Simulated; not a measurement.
## Calculated with an electronic-structure code: MgH4Cl2O2, settings compared

Run with:

```bash
dft run input.yaml --threads 1 --pin off --max-ram 2560MiB --backend cpu --events-out ev --progress --plain --runs-dir out
```

Input:

```yaml
crystal:
  lattice:
    - [3.660039, 4.235125, 0.0]
    - [3.660039, -4.235125, 0.0]
    - [0.562979, 0.0, -3.570651]
  atoms:
    - { symbol: Mg, position: [0.0, 0.0, 0.0] }
    - { symbol: Cl, position: [0.2441, 0.2441, 0.4297] }
    - { symbol: Cl, position: [0.7559, 0.7559, 0.5703] }
    - { symbol: O, position: [0.2363, 0.7637, 0.0] }
    - { symbol: O, position: [0.7637, 0.2363, 0.0] }
    - { symbol: H, position: [0.390414, 0.770499, 0.852232] }
    - { symbol: H, position: [0.229501, 0.609586, 0.147768] }
    - { symbol: H, position: [0.609586, 0.229501, 0.147768] }
    - { symbol: H, position: [0.770499, 0.390414, 0.852232] }
  symmetry: { tolerance: 0.0003 }
kpoints:
  mp_grid: { grid: [4, 4, 5], shift: [0, 0, 0] }
magnetization:
  spin_polarized: false
scf:
  occupations: { method: fermi_dirac }
hamiltonian:
  pseudopotentials: { kind: paw }
  xc: pbe
basis:
  ecutwfc: 420
output:
  forces: true
  stress: true
  eigenvalues: true
  write_density: true
  write_potential: true
  elf: true
  volumetric_format: npy
```

Origin of the cell: a database entry, scaled a little.

The smearing width isn't typed, so it takes its default of 0.1 eV.

Output of this run (shortened):

```
Pseudopotentials: kind: paw
Pseudopotential: Mg, paw, valence charge 10, recommended cutoff 420 eV (normal), Mg.paw
Pseudopotential: Cl, paw, valence charge 7, recommended cutoff 420 eV (normal), Cl.paw
Pseudopotential: O, paw, valence charge 6, recommended cutoff 420 eV (normal), O.paw
Pseudopotential: H, paw, valence charge 1, recommended cutoff 420 eV (normal), H.paw
Functional definition: PBE
  exchange = pbe_x(kappa = kappa, mu = beta*pi^2/3)
  correlation = pbe_c(beta = beta)
Crystal: 9 atoms, lattice volume = 110.695 Å³
Basis set: ecut = 420 eV, 2169 PW (Γ), exchange–correlation on 80×80×50 points (8 copies of the dense FFT grid, shifted against one another)
Bands: 29, of which v1, the nominal top of the filled ones, is band 20 counted from 1 (19 counted from 0)
Symmetry: 4 space group operations
[… 10 lines left out …]
Initial density: superposition of atomic densities (neutral atoms: chi_scale 0, normalization atom), corrected by the library's trained network
Functional: x = pbe(κ = 0.804, μ = 0.219515), c = pbe(β = 0.066725)
SCF iter   1: F=—  HF=-5288.146795 eV  Δρ=7.71e-4  dr2=3.08e-4  defer=2
SCF iter   2: F=—  HF=-5288.145623 eV  Δρ=4.20e-4  dr2=1.05e-4  defer=2
SCF iter   3: F=—  HF=-5288.144596 eV  Δρ=1.84e-4  dr2=1.46e-5  defer=2
SCF iter   4: F=—  HF=-5288.144403 eV  Δρ=5.69e-5  dr2=2.74e-6  defer=2
SCF iter   5: F=—  HF=-5288.144404 eV  Δρ=2.86e-5  dr2=7.04e-7  defer=2
SCF iter   6: F=-5288.144405 eV  HF=-5288.144405 eV  Δρ=4.56e-6  dr2=3.54e-8
SCF 1 converged in 6 iterations: F = -5288.144405 eV  dr2 = 3.54e-8
SCF converged after 6 iterations
Free energy (F): -5288.144405 eV
Harris-Foulkes:  -5288.144405 eV  (|F-HF|=1.67e-8)
Internal energy: -5288.144405 eV  (E = F + TS)
E sigma→0 (E₀):  -5288.144405 eV
Fermi energy:    3.715573 eV
--- Per-component energies (eV) ---
  E_band       = -540.493985
  E_kinetic    = 810.213823
  E_local      = -3494.894699  (includes V_loc(G=0)·N_el)
  E_nonlocal   = 256.042137
  E_hartree    = 1251.758425
  E_xc         = -427.167007
  E_vxc        = -516.618955  (∫ρ·V_xc dr)
  E_paw        = -1931.809394  (= ΣΔE_a)
  E_vpaw       = -98.757209  (= ΣTr[D̂ρ^β])
  E_aug_tail   = 0.000424  (compensation charges beyond the density's cutoff)
  E_ewald      = -1752.288115
  E_smearing   = -0.000000  (= −TS)
  Σ components = -5288.144405   (vs F -5288.144405, Δ=0.00e0)
--- Forces (eV/Å), atoms counted from 1 ---
  atom   1  Mg    -0.000000     0.000000     0.000000
  atom   2  Cl     0.045721     0.000000    -0.005379
  atom   3  Cl    -0.045721     0.000000     0.005379
  atom   4  O     -0.000000    -0.313537    -0.000000
  atom   5  O      0.000000     0.313537     0.000000
  atom   6  H      0.922472     0.274054     0.965834
  atom   7  H     -0.922472     0.274054    -0.965834
  atom   8  H     -0.922472    -0.274054    -0.965834
  atom   9  H      0.922472    -0.274054     0.965834
  max |Σ_I F_I| component: 1.11e-16 eV/Å
--- Stress (GPa, compression-positive) ---
        4.176372      -0.000000       2.211486
       -0.000000       3.969476      -0.000000
        2.211486      -0.000000       4.675347
  P = ⅓ Tr σ = 4.2737 GPa (42.737 kbar)
```

The same input was run again with these changes:

1. `magnetization` { spin_polarized: false } → { spin_polarized: true } (starts: ferro); `hamiltonian.dispersion` default → d3bj; typed moments: Mg1 1, Cl2 1, Cl3 3, O4 2, O5 1, H6 2, H7 1, H8 3, H9 1
2. `kpoints.mp_grid.grid` [4, 4, 5] → [2, 2, 2]; `basis.ecutwfc` 420 → "800 eV"
3. `hamiltonian.dispersion` default → d3bjatm; `scf.occupations.method` fermi_dirac → tetrahedron_uncorrected
4. `kpoints.mp_grid.grid` [4, 4, 5] → [4, 3, 6]; `scf.max_iter` default → 60

| run | end | SCF iterations | P (GPa) | max force component (eV/Å) | gap on mesh (eV) | moment (μB) | ΔE(σ→0) (meV/atom) |
| --- | --- | --- | --- | --- | --- | --- | --- |
| base | converged | 6 | 4.27 | 0.966 | 5.53 | – | 0 |
| 1 | converged | 15 | 2.76 | 0.966 | 5.53 | 0.00 | – |
| 2 | converged | 7 | 4.87 | 0.968 | 5.50 | – | 21.23 |
| 3 | converged | 6 | 2.90 | 0.966 | 5.53 | – | – |
| 4 | converged | 6 | 4.27 | 0.966 | 5.53 | – | 0.00 |

Energies are compared only where functional, datasets, charge and starting cell are the same.

Not properties of the system: run 2 (too coarse or loose: `kpoints.mp_grid.grid` = [2, 2, 2]).

Run 1: a starting moment was lost.
Run 4: the k mesh keeps only part of the crystal's symmetry.

The base run took 6.3 s on 1 thread of Arm Neoverse V1, with other jobs on the host, peak memory 0.37 GiB, from the program's own first density.
